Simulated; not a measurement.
Polymorphs of MgCd2SeS2

Computed with an electronic-structure code, DFT PBE, scalar-relativistic, plane waves, PAW. All cells share a 420 eV cutoff and Γ-centred k meshes spaced at most about 0.3 Å⁻¹ (about 0.25 or finer for metals, 2π included). No spin polarisation.

The zero of energy is the elements' standard structures at the same level; no fitted shifts are applied.

All energies are static (0 K, no zero-point motion). Only the structures computed here compete, so a lower one can exist. No dispersion correction is applied, so the spacing and binding between layers, chains or molecules are poorly described (P-4m2), and this can change margins and order among such cells. Kohn–Sham gaps at this level usually fall short of measured ones. The zero gap of I4/mmm, P4/mmm at 25.3 Å³/atom may come from the functional, which often closes small gaps. The reference forms of S and Se are held partly by dispersion forces, which this level lacks.

Invented guesses were relaxed alike, and ends that match in structure were merged. ΔE counts from the first row. Coordination counts S or Se atoms around Cd and Mg (for each partner element, those within 1.25 times its shortest distance or 1.15 times the sum of covalent radii, where it is the nearest in units of that sum or under 1.3; a plus sign parts groups by distance over the sum of covalent radii; the shortest distance is added where it exceeds 1.18 times the sum of covalent radii; a slash parts the counts of unlike sites). The ends were matched against large subsets of the Crystallography Open Database and the Materials Project, so a missing match doesn't prove that a structure is unreported.

```
#             reached from  type and space group  atoms  Å³/atom                        coordination  ΔE (meV/atom)  gap on mesh (eV)  in databases
1  Pr2FeSi2Ru type (P-4m2)       P-4m2 (No. 115)      6     26.3                          Mg 4, Cd 5              0              0.70      no match
2   GdB2Rh2C type (I4/mmm)      I4/mmm (No. 139)      6     28.0               Mg 4 from 3.3 Å, Cd 5            345              0.00      no match
3  CeCr2Si2C type (P4/mmm)      P4/mmm (No. 123)      6     25.3                        Mg 2, Cd 2+4            523              0.00      no match
4              random cell       P-6m2 (No. 187)      6     25.9  Mg 6 from 3.1 Å, Cd 3/6 from 3.1 Å            541              0.00      no match
5  LaAl2BRu2 type (P4/mmm)      P4/mmm (No. 123)      6     24.5               Mg 2, Cd 4 from 2.9 Å            572              0.00      no match
```

The lowest: Space group P-4m2 (No. 115), tetragonal, a = 3.752 Å, c = 11.217 Å. Mg is surrounded by 4 Se at 2.65 Å; Cd has 5 S at 2.67–2.71 Å; Se has 4 Mg at 2.65 Å; around S lie 5 Cd at 2.67–2.71 Å. Its energy over the elements is −0.581 eV/atom. A negative formation energy is needed for stability but isn't enough: competing phases decide. An observed structure of this formula, if there is one, may be missing.

```cif
data_structure
_symmetry_space_group_name_H-M 'P 1'
_symmetry_Int_Tables_number 1
_cell_length_a 3.7520
_cell_length_b 3.7520
_cell_length_c 11.2173
_cell_angle_alpha 90.000
_cell_angle_beta 90.000
_cell_angle_gamma 90.000
_cell_volume 157.91
loop_
_atom_site_label
_atom_site_type_symbol
_atom_site_fract_x
_atom_site_fract_y
_atom_site_fract_z
_atom_site_occupancy
Mg1 Mg 0.00000 0.00000 0.00000 1
Cd1 Cd 0.50000 0.00000 0.60613 1
Cd2 Cd 0.00000 0.50000 0.39387 1
Se1 Se 0.50000 0.50000 0.00000 1
S1 S 0.50000 0.00000 0.36481 1
S2 S 0.00000 0.50000 0.63519 1
```

The second: Space group I4/mmm (No. 139), tetragonal, a = 4.719 Å, c = 15.060 Å. Mg has 4 Se at 3.34 Å; Cd has 4 S at 2.58 Å and 1 Se at 2.72 Å; around Se lie 2 Cd at 2.72 Å and 4 Mg at 3.34 Å; around S lie 4 Cd at 2.58 Å and 4 S at 3.34 Å. Counting S or Se atoms around Cd and Mg, the first has Mg 4, Cd 5 and the second has Mg 4 from 3.3 Å, Cd 5. Cells relaxed within their symmetry can be saddle points.

```
Mg Cd Se S
1.0
    -2.35963    2.35963    7.53014
     2.35963   -2.35963    7.53014
     2.35963    2.35963   -7.53014
Mg Cd Se S
1 2 1 2
Direct
  0.00000 0.00000 0.00000
  0.31955 0.31955 0.00000
  0.68045 0.68045 0.00000
  0.50000 0.50000 0.00000
  0.25000 0.75000 0.50000
  0.75000 0.25000 0.50000
```

Some types were kept out of the candidates beforehand, so the set may lack a known form.
